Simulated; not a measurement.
Method: DFT PBE, scalar-relativistic, plane waves, PAW. Settings: cutoff 420 eV, Γ-centred meshes spaced at most about 0.3 Å⁻¹, and about 0.25 Å⁻¹ or finer for metals (2π included), Gaussian smearing. No spin polarisation in the final relaxations.

Temperature and zero-point effects are left out.

Two relaxed structures of Ge₄As:

A.

Space group Pmmm (No. 47). a = 3.512 Å, b = 5.582 Å, c = 5.739 Å, α = 90.00°, β = 90.00°, γ = 90.00°
| atom | site | symmetry | x | y | z |
| --- | --- | --- | --- | --- | --- |
| Ge | 4u | m.. | 0.0000 | 0.7659 | 0.2279 |
| As | 1h | mmm | 0.5000 | 0.5000 | 0.5000 |

B.

Space group I4/mmm (No. 139). a = 5.192 Å, b = 5.192 Å, c = 7.975 Å, α = 90.00°, β = 90.00°, γ = 90.00°
```tsv
atom	site	symmetry	x	y	z
Ge	4c	mmm.	0.0000	0.5000	0.0000
Ge	4e	4mm	0.0000	0.0000	0.3317
As	2a	4/mmm	0.0000	0.0000	0.0000
```

Question: Which would you expect to be lower, and how large is the difference?

Answer: A is lower, by 8 meV/atom. A has space group Pmmm (No. 47), 22.5 Å³/atom and no gap on its mesh; B has space group I4/mmm (No. 139), 21.5 Å³/atom and no gap. Counting Ge atoms around As (those within 1.25 times the shortest such distance or 1.15 times the sum of covalent radii), A has As 8 and B has As 6. A holds Ge–Ge units of three or more atoms (shortest 2.61 Å); in B the shortest Ge–Ge distance is 2.68 Å, near bonding range too. The lower one is the more open, so pressure narrows the difference. Even the lower one lies +0.38 eV/atom against the reference forms of the elements (uncorrected), so neither is stable at this level. In A, Ge has 2 Ge at 2.61–2.62 Å, 2 As at 2.78 Å and 2 Ge at 2.97–3.12 Å; As has 8 Ge at 2.78 Å and 2 As at 3.51 Å. In B, Ge on a site of symmetry mmm is surrounded by 2 As at 2.60 Å and 4 Ge at 2.92 Å; Ge on a site of symmetry 4mm is surrounded by 1 As at 2.65 Å, 1 Ge at 2.68 Å and 4 Ge at 2.92 Å; As is surrounded by 6 Ge at 2.60–2.65 Å. Both come from invented guesses. A third cell relaxed alike, in I4/mmm, lies 78 meV/atom below the lower of the two.

For metals, differences of a few meV/atom aren't resolved. A magnetic state wasn't ruled out in cells without spin, among them Pmmm, I4/mmm. Cells relaxed within their symmetry can be saddle points.

The two structures are practically degenerate, and neither is a plausible ground state for this composition. Germanium and arsenic normally form directional covalent networks, with four-coordinate Ge and three-coordinate As carrying a lone pair. Here As instead has 8 or 6 Ge neighbours, and even the shortest contacts are longer than ordinary single bonds. The valence electrons are therefore spread over many weak contacts, which probably explains most of the +0.38 eV/atom. A has the shorter Ge–Ge contacts and B the shorter Ge–As ones, a trade-off that may account for their similar energies.

The missing gap is not in itself evidence of metallic bonding: each primitive cell holds one Ge₄As unit with an odd number of valence electrons, so a calculation without spin must leave a band partly filled. The third cell shows that better arrangements exist, but its gain of 78 meV/atom recovers only a small part of the deficit relative to the elements. Competition with the known layered germanium arsenides is not tested.

Time and hardware: 3 of the runs behind this (PBE cell relaxation; inputs of 5 atoms) took 2.9 to 11 min of wall time each, on one thread of Intel Xeon Platinum 8259CL (Skylake/Cascade Lake). Launch command: `dft run input.yaml --threads 1 --pin off --max-ram 2560MiB --backend cpu --events-out ev --progress --plain --runs-dir out`. The hosts were shared with other jobs. The program was a development build.
